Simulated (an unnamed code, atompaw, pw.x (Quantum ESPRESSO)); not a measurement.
# Equation-of-state test of one PAW (atompaw) potential (boron)

- Element: boron
- Generator: atompaw 4.2.0.5
- Type: PAW
- Functional: LDA (PW92)
- Relativity: scalar-relativistic
- Frozen core: [He]
- Valence charge: 3
- Reference configuration: 2s1 2p2
- Partial waves: 2s (bound): rc 1.75 bohr; 2s channel at 0.55 Ry: rc 2.50 bohr; 2p (bound): rc 2.50 bohr; 2p channel at 1.6 Ry: rc 2.50 bohr; 3d channel at 0.2 Ry: rc 2.10 bohr
- Local potential: troulliermartins scheme with l = 3 at 0 Ry, radius 1.90 bohr
- Core correction: smooth core density matched at 2.10 bohr
- Augmentation charge: besselshape compensation charge, radius 1.90 bohr; PAW radius 2.50 bohr; waves and projectors: custom rrkj vanderbiltortho

Atomic tests: cutoffs needed: 8 Ry and 12 Ry (the cutoffs (Ry, on a coarse ladder) from which the occupation-weighted sum of valence levels, in a spherical-Bessel basis at the reference potential, stays within 10 and 1 mRy of its value at 400 Ry); ghost test: no extra level below or beside the all-electron valence levels (s, p, d, f tested) (spherical-Bessel basis up to 400 Ry, 20 bohr box); lowest eigenvalue of the overlap operator: 0.16 (d channel).

Crystal test: sc B in pw.x 7.5, no spin, 17³ k-points, Fermi–Dirac smearing 0.01 Ry, cutoffs 40/400 Ry. The reference is all-electron LAPW (unnamed code) with the same functional, mesh and smearing; V0 and B0 come from Birch–Murnaghan fits to the pressures at five volumes. Errors are pseudo minus all-electron; Δ is the rms difference of the E(V) curves that follow from these fits, minima aligned, over ±6 % about the mean V0. Mesh and smearing are coarse, so the numbers serve the comparison and aren't converged zero-temperature values; the lattice is a test structure that the element need not adopt.

All-electron: a0 = 1.865 Å (V0 = 6.49 Å³/atom), B0 = 249.7 GPa.

Q: How far does the potential miss the all-electron equation of state?

A: mean pressure error (GPa): +12.80; a0 (Å): 1.892; a0 error (%): +1.42; B0 error (%): +16.3; Δ (meV/atom): 16.8. The largest radius (2.50 bohr) exceeds half the bond length (1.77 bohr), so the spheres overlap, which is one possible source of error among others. This is a poor potential for the solid.

| V (Å³/atom) | P all-electron (GPa) | P pseudo (GPa) |
| --- | --- | --- |
| 6.193 | 12.68 | 29.50 |
| 6.356 | 5.37 | 20.12 |
| 6.519 | -1.14 | 11.58 |
| 6.682 | -6.94 | 3.84 |
| 6.845 | -12.11 | -3.17 |

Q: At the middle volume, how do free energy and pressure move when the wave cutoff is lowered (ecutrho held at 400 Ry)?

A:

```
cutoff (Ry)  shift of F (meV/atom)  shift of P (GPa)
         18                  +25.9             +0.28
         24                  +13.4             +0.02
         32                   +1.7             +0.10
```

The run at the middle volume (165 k-points, 7 iterations) took about 5.6 s on one core of a shared host (Intel(R) Xeon(R) Platinum 8259CL CPU @ 2.50GHz, 96 threads, 755 GiB, load 79).
